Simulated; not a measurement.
# Ge3Te3As8Se12: the cost of one run

Program: an electronic-structure code. Level of theory: DFT PBE+D3(BJ), scalar-relativistic, plane waves, PAW. These are calculated values, not measurements.

## 1. The structure to begin with

The cell holds 26 atoms (As8Ge3Se12Te3): a = 8.672 Å, b = 8.856 Å, c = 9.354 Å, α = 89.29°, β = 88.58°, γ = 90.47°.

It is the last frame of an earlier stage of the same melt, run at 1900 K.

The coordinates stand in the first input below.

## 2. Langevin stage at 1370 K

One k point, a Fermi-Dirac width of 0.118 eV and a fixed cell.

input.yaml reads:

```yaml
crystal:
  lattice:
    - [8.671616, -0.0366, 0.111598]
    - [-0.0366, 8.855455, 0.056677]
    - [0.111598, 0.056677, 9.352977]
  atoms:
    - { symbol: As, position: [0.8476119719, 0.5041928567, 0.0273802841] }
    - { symbol: As, position: [0.2376414526, 0.1558467565, 0.4319759825] }
    - { symbol: As, position: [0.3769535012, 0.2259767194, 0.8709060823] }
    - { symbol: As, position: [0.6658755966, 0.9557327244, 0.2208058988] }
    - { symbol: As, position: [0.5355491706, 0.3772024261, 0.4392662269] }
    - { symbol: As, position: [0.377505045, 0.9245805895, 0.451832605] }
    - { symbol: As, position: [0.0925731061, 0.0049637218, 0.0995304345] }
    - { symbol: As, position: [0.8389729009, 0.6242876257, 0.8097798346] }
    - { symbol: Se, position: [0.5731332275, 0.5442133062, 0.1974279466] }
    - { symbol: Se, position: [0.6804601418, 0.861680227, 0.811515219] }
    - { symbol: Se, position: [0.4486719475, 0.6126637465, 0.5106894768] }
    - { symbol: Se, position: [0.8090208736, 0.2230334076, 0.0737017725] }
    - { symbol: Se, position: [0.0758192153, 0.7531222396, 0.6358961426] }
    - { symbol: Se, position: [0.4985738898, 0.498509025, 0.9208265743] }
    - { symbol: Se, position: [0.7890195929, 0.4132413946, 0.5586075425] }
    - { symbol: Se, position: [0.6349596611, 0.0393211619, 0.4671397768] }
    - { symbol: Se, position: [0.1181802944, 0.2942679697, 0.909701642] }
    - { symbol: Se, position: [0.2113880119, 0.9891504163, 0.8049763846] }
    - { symbol: Se, position: [0.9935689788, 0.7704337556, 0.1703191773] }
    - { symbol: Se, position: [0.0138164234, 0.1520015142, 0.6962198025] }
    - { symbol: Ge, position: [0.3973179343, 0.7684757867, 0.93328256] }
    - { symbol: Ge, position: [0.8786480208, 0.7841972537, 0.4104023684] }
    - { symbol: Ge, position: [0.0834555454, 0.5135689351, 0.4786485481] }
    - { symbol: Te, position: [0.9369146852, 0.1101846847, 0.3325269431] }
    - { symbol: Te, position: [0.2454489248, 0.473105945, 0.2094483997] }
    - { symbol: Te, position: [0.3933164206, 0.0869299807, 0.1263313764] }
  symmetry: { detect: false }
basis:
  ecutwfc: 420
kpoints:
  mp_grid: { grid: [1, 1, 1], shift: [0.25, 0.25, 0.25] }
hamiltonian:
  xc: pbe
  dispersion: d3bj
scf:
  occupations: { method: fermi_dirac, width: 0.1181 }
  lower_state_search: "off"
  convergence: { dr2_threshold: 1.0e-06 }
output:
  forces: true
  stress: true
md:
  timestep: 3.0
  n_steps: 40
  ensemble: nvt_langevin
  friction: 0.03
  temperature: 1370.0
  initial_velocities: maxwell_boltzmann
  seed: 26384
```

On the command line:

```console
dft run input.yaml --threads 2 --pin off --max-ram 5120MiB --backend cpu --events-out ev --progress --plain --runs-dir out
```

**Question.** How long does this run take on 2 threads of Intel Xeon 6975P-C (Granite Rapids), shared host, and how much memory does it need?

About 4.6 min, with a peak of 1.4 GiB.
